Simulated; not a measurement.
All numbers below come from DFT PBE, scalar-relativistic, plane waves, PAW. Settings: cutoff 420 eV, Γ-centred meshes spaced at most about 0.3 Å⁻¹, and about 0.25 Å⁻¹ or finer for metals (2π included), Gaussian smearing. No spin polarisation.

These are static total energies at zero pressure.

Two forms of Zn4SO3 were relaxed alike.

A.

```yaml
crystal:
  lattice:
    - [3.32449, 0.00000, 0.00000]
    - [0.00000, 3.32449, 0.00000]
    - [0.00000, 0.00000, 8.69189]
  atoms:
    - { symbol: Zn, position: [0.00000, 0.00000, 0.77437] }
    - { symbol: Zn, position: [0.50000, 0.50000, 0.00000] }
    - { symbol: Zn, position: [0.00000, 0.00000, 0.22563] }
    - { symbol: Zn, position: [0.50000, 0.50000, 0.50000] }
    - { symbol: S, position: [0.00000, 0.00000, 0.50000] }
    - { symbol: O, position: [0.00000, 0.00000, 0.00000] }
    - { symbol: O, position: [0.50000, 0.50000, 0.23215] }
    - { symbol: O, position: [0.50000, 0.50000, 0.76785] }
```

B.

```yaml
crystal:
  lattice:
    - [3.45884, 0.00000, 0.00000]
    - [0.00000, 3.45884, 0.00000]
    - [0.00000, 0.00000, 9.35065]
  atoms:
    - { symbol: Zn, position: [0.50000, 0.00000, 0.61166] }
    - { symbol: Zn, position: [0.00000, 0.50000, 0.83917] }
    - { symbol: Zn, position: [0.50000, 0.00000, 0.16083] }
    - { symbol: Zn, position: [0.00000, 0.50000, 0.38834] }
    - { symbol: S, position: [0.50000, 0.50000, 0.00000] }
    - { symbol: O, position: [0.00000, 0.00000, 0.72386] }
    - { symbol: O, position: [0.00000, 0.00000, 0.27614] }
    - { symbol: O, position: [0.50000, 0.50000, 0.50000] }
```

**Question.** Which would you expect to be lower, and how large is the difference?

**Answer.** B is lower, by 246 meV/atom. A has S and O ordered on rock salt sites, space group P4/mmm (No. 123), 12.0 Å³/atom and a gap of 0.40 eV on its mesh; B has S and O ordered on zinc blende sites, space group P-4m2 (No. 115), 14.0 Å³/atom and no gap. Counting O or S atoms around Zn (for each partner element, those within 1.25 times its shortest distance or 1.15 times the sum of covalent radii, where it is the nearest in units of that sum or under 1.3; a plus sign parts groups by distance over the sum of covalent radii; a slash parts the counts of unlike sites), A has Zn 2+4/4+2 and B has Zn 4. The lower one is the more open, so pressure narrows the difference. Both come from invented guesses. Shaken at random and relaxed again, B came back.

Kohn–Sham gaps at this level usually fall short of measured ones. The zero gap of P-4m2 may come from the functional, which often closes small gaps. Cells without such a test can be saddle points.
